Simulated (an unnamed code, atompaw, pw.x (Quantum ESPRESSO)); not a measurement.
**Equation-of-state test of one PAW (atompaw) potential (osmium (Os))**

- Element: Os
- Generator: atompaw 4.2.0.5
- Type: PAW
- Functional: LDA (PW92)
- Relativity: scalar-relativistic
- Frozen core: [Kr] 4d10 4f14
- Valence charge: 16
- Reference configuration: 5s2 5p6 5d6 6s2 6p0
- Partial waves: 5s (bound): rc 1.54 bohr; 6s (bound): rc 2.68 bohr; 5p (bound): rc 2.00 bohr; 6p (bound, empty): rc 2.68 bohr; 5d (bound): rc 2.68 bohr; 5d channel at 0.75 Ry: rc 2.68 bohr
- Local potential: troulliermartins scheme with l = 3 at 0 Ry, radius 2.56 bohr
- Core correction: smooth core density matched at 2.28 bohr
- Augmentation charge: gaussian compensation charge, radius 2.34 bohr; PAW radius 2.68 bohr; waves and projectors: modrrkj vanderbiltortho

Crystal test: bcc Os in pw.x 7.5, no spin, 15³ k-points, Fermi–Dirac smearing 0.01 Ry, cutoffs 55/550 Ry. The reference is all-electron LAPW (unnamed code) with the same functional, mesh and smearing; V0 and B0 come from Birch–Murnaghan fits to the pressures at five volumes. Errors are pseudo minus all-electron; Δ is the rms difference of the E(V) curves that follow from these fits, minima aligned, over ±6 % about the mean V0. Mesh and smearing are coarse, so the numbers serve the comparison and aren't converged zero-temperature values; the lattice is a test structure that the element need not adopt.

All-electron: a0 = 3.048 Å (V0 = 14.16 Å³/atom), B0 = 395.3 GPa.

How far does the potential miss the all-electron equation of state?

mean pressure error (GPa): +67.34. The pressure does not cross zero within the volumes sampled, so no fit is given. The largest radius (2.68 bohr) exceeds half the bond length (2.49 bohr), so the spheres overlap, which is one possible source of error among others. This is a poor potential for the solid.

```csv
V (Å³/atom),P all-electron (GPa),P pseudo (GPa)
13.446,22.98,95.14
13.800,10.70,80.44
14.154,0.06,67.35
14.508,-9.16,55.75
14.862,-17.13,45.45
```

At the middle volume, how do free energy and pressure move when the wave cutoff is lowered (ecutrho held at 550 Ry)?

| cutoff (Ry) | shift of F (meV/atom) | shift of P (GPa) |
| --- | --- | --- |
| 25 | +185.7 | -3.74 |
| 33 | +33.3 | -1.62 |
| 44 | +9.0 | -0.16 |

Input at the middle volume:

```
&control
  calculation='scf', prefix='x', pseudo_dir='./', outdir='./tmp', tstress=.true., disk_io='none'
/
&system
  ibrav=0, nat=1, ntyp=1, ecutwfc=55, ecutrho=550, nbnd=16,
  occupations='smearing', smearing='fd', degauss=0.01
/
&electrons
  conv_thr=1e-09, mixing_beta=0.4, electron_maxstep=70
/
ATOMIC_SPECIES
Os 1.0 Os.UPF
CELL_PARAMETERS angstrom
  -1.52384128 1.52384128 1.52384128
  1.52384128 -1.52384128 1.52384128
  1.52384128 1.52384128 -1.52384128
ATOMIC_POSITIONS crystal
Os 0.0000 0.0000 0.0000
K_POINTS automatic
15 15 15 0 0 0
```

```bash
pw.x < Os.scf.in > Os.scf.out
```

Lines of the output:

```
Message from routine setup:
     using ibrav=0 with symmetry is DISCOURAGED, use correct ibrav instead
     lattice parameter (alat)  =       4.9877  a.u.
     unit-cell volume          =      95.5159 (a.u.)^3
     number of electrons       =        16.00
     number of Kohn-Sham states=           16
     kinetic-energy cutoff     =      55.0000  Ry
     charge density cutoff     =     550.0000  Ry
     scf convergence threshold =      1.0E-09
     Exchange-correlation= SLA PW NOGX NOGC
     number of k points=   120  Fermi-Dirac smearing, width (Ry)=  0.0100
     iteration #  1     ecut=    55.00 Ry     beta= 0.40
     total energy              =    -813.76103662 Ry
     estimated scf accuracy    <       0.25880860 Ry
     iteration #  2     ecut=    55.00 Ry     beta= 0.40
     total energy              =    -813.79358240 Ry
     estimated scf accuracy    <       0.00413730 Ry
     iteration #  3     ecut=    55.00 Ry     beta= 0.40
     total energy              =    -813.79407817 Ry
     estimated scf accuracy    <       0.00082982 Ry
     iteration #  4     ecut=    55.00 Ry     beta= 0.40
     total energy              =    -813.79413700 Ry
     estimated scf accuracy    <       0.00000779 Ry
     iteration #  5     ecut=    55.00 Ry     beta= 0.40
     total energy              =    -813.79413880 Ry
     estimated scf accuracy    <       0.00000053 Ry
     iteration #  6     ecut=    55.00 Ry     beta= 0.40
     total energy              =    -813.79413907 Ry
     estimated scf accuracy    <       0.00000005 Ry
     iteration #  7     ecut=    55.00 Ry     beta= 0.40
     total energy              =    -813.79413910 Ry
     estimated scf accuracy    <          1.2E-09 Ry
     iteration #  8     ecut=    55.00 Ry     beta= 0.40
     the Fermi energy is    24.1173 ev
!    total energy              =    -813.79413910 Ry
     estimated scf accuracy    <          6.7E-11 Ry
     smearing contrib. (-TS)   =      -0.00976796 Ry
     The total energy is F=E-TS. E is the sum of the following terms:
     one-electron contribution =     -17.00497919 Ry
     hartree contribution      =      37.73381303 Ry
     xc contribution           =     -20.93284483 Ry
     ewald contribution        =    -161.76377900 Ry
     one-center paw contrib.   =    -651.81658114 Ry
     convergence has been achieved in   8 iterations
          total   stress  (Ry/bohr**3)                   (kbar)     P=      673.52
     Message from routine punch:
     Nothing written, as per user request (disk_io='none')
```

The run at the middle volume (120 k-points, 8 iterations) took about 13 s on one core of a shared host (Intel(R) Xeon(R) Platinum 8488C, 96 threads, 372 GiB, load 16).
